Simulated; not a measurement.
Fe, A15: geometry optimisation

Level of theory: DFT, PBEsol, plane waves (420 eV) with PAW, scalar-relativistic. (PAW data from PBE, frozen cores regenerated.)

k-point mesh 6×6×6, Fermi-Dirac smearing 0.1 eV, no spin polarisation. Cell and atoms relax.

Starting structure:

```cif
data_structure
_symmetry_space_group_name_H-M 'P 1'
_symmetry_Int_Tables_number 1
_cell_length_a 4.5503
_cell_length_b 4.5503
_cell_length_c 4.5503
_cell_angle_alpha 90.000
_cell_angle_beta 90.000
_cell_angle_gamma 90.000
_cell_volume 94.21
loop_
_atom_site_label
_atom_site_type_symbol
_atom_site_fract_x
_atom_site_fract_y
_atom_site_fract_z
_atom_site_occupancy
Fe1 Fe 0.00000 0.00000 0.00000 1
Fe2 Fe 0.50000 0.50000 0.50000 1
Fe3 Fe 0.25000 0.00000 0.50000 1
Fe4 Fe 0.75000 0.00000 0.50000 1
Fe5 Fe 0.50000 0.25000 0.00000 1
Fe6 Fe 0.50000 0.75000 0.00000 1
Fe7 Fe 0.00000 0.50000 0.25000 1
Fe8 Fe 0.00000 0.50000 0.75000 1
```

**Question.** The pressure at the start is -32.6 GPa. By how much does the volume change?

**Answer.** From 11.78 to 10.09 Å³ per atom, -14.3 %. The final cell has a = 4.322 Å.

**Question.** How much energy does the relaxation gain?

**Answer.** 198.6 meV per atom.

Spin polarisation is off here; a magnetic state may lie lower.

The PBEsol relaxation behind this (8 atoms in its input) took 21 s (wall time) on 4 threads of Arm Neoverse N1, with a peak memory of 0.52 GiB. Launch command: `dft run input.yaml --threads 4 --pin off --max-ram 8192MiB --backend cpu --events-out ev --progress --plain --runs-dir out`. The host was shared with other jobs. The program was a development build.
